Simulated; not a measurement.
Theory: DFT PBE, scalar-relativistic, plane waves, PAW. Settings: cutoff 420 eV, Γ-centred meshes spaced at most about 0.3 Å⁻¹, and about 0.25 Å⁻¹ or finer for metals (2π included), Gaussian smearing. No spin polarisation.

Temperature and zero-point effects are left out.

Question: Order these relaxed structures of Si₅P by energy, lowest first, with the energy over the lowest of them.
A.

```xyz
6
Lattice="4.1004 0.0000 0.0000 0.0000 2.8314 5.4847 0.0000 -2.8314 5.4847" Properties=species:S:1:pos:R:3 pbc="T T T"
Si    2.0502   -1.6639    7.6669
Si    2.0502    1.6639    7.6669
Si    0.0000    1.6497    3.3165
Si    0.0000   -1.6497    3.3165
Si    2.0502    0.0000    5.9977
P     0.0000    0.0000    4.9435
```

B.

```xyz
6
Lattice="2.5171 -4.2677 0.0000 2.5171 4.2677 0.0000 0.0000 0.0000 4.9979" Properties=species:S:1:pos:R:3 pbc="T T T"
Si    1.2586    2.1338    2.4989
Si    1.2586   -2.1338    2.4989
Si    1.2586    2.1338    0.0000
Si    1.2586   -2.1338    0.0000
Si    2.5171    0.0000    2.4989
P     2.5171    0.0000    0.0000
```

C.

```xyz
6
Lattice="4.4104 0.0000 0.0000 -2.2052 3.8196 0.0000 0.0000 0.0000 5.2374" Properties=species:S:1:pos:R:3 pbc="T T T"
Si    0.0000    2.5464    1.3244
Si    2.2052    1.2732    1.3244
Si    2.2052    1.2732    3.9130
Si    0.0000    2.5464    3.9130
Si    0.0000    0.0000    0.0000
P     0.0000    0.0000    2.6187
```

Answer: A (0 meV/atom), B (222 meV/atom), C (401 meV/atom). Forms: A Amm2; B Cmmm; C P6/mmm. Counting Si atoms around P (those within 1.25 times the shortest such distance or 1.15 times the sum of covalent radii, 1.27 where that leaves under three; a plus sign parts nearer from farther groups; the shortest distance is added where it exceeds 1.18 times the sum of covalent radii): A has P 4; B has P 6; C has P 2+12 from 2.6 Å. A holds Si–Si nets (shortest 2.33 Å); B holds Si–Si bonds in all directions (shortest 2.48 Å); C holds Si–Si bonds in all directions (shortest 2.55 Å). Origin: A, invented, then shaken at random and relaxed again; B and C, invented. Shaken at random and relaxed again, B falls into A, 222 meV/atom lower, so it is a saddle point or a shallow minimum. Even the lowest of the cells shown lies +0.13 eV/atom against the elements.

Cells without such a test can be saddle points. Some structure types and database cells were kept out of the candidates from the start, so a known form may be missing.
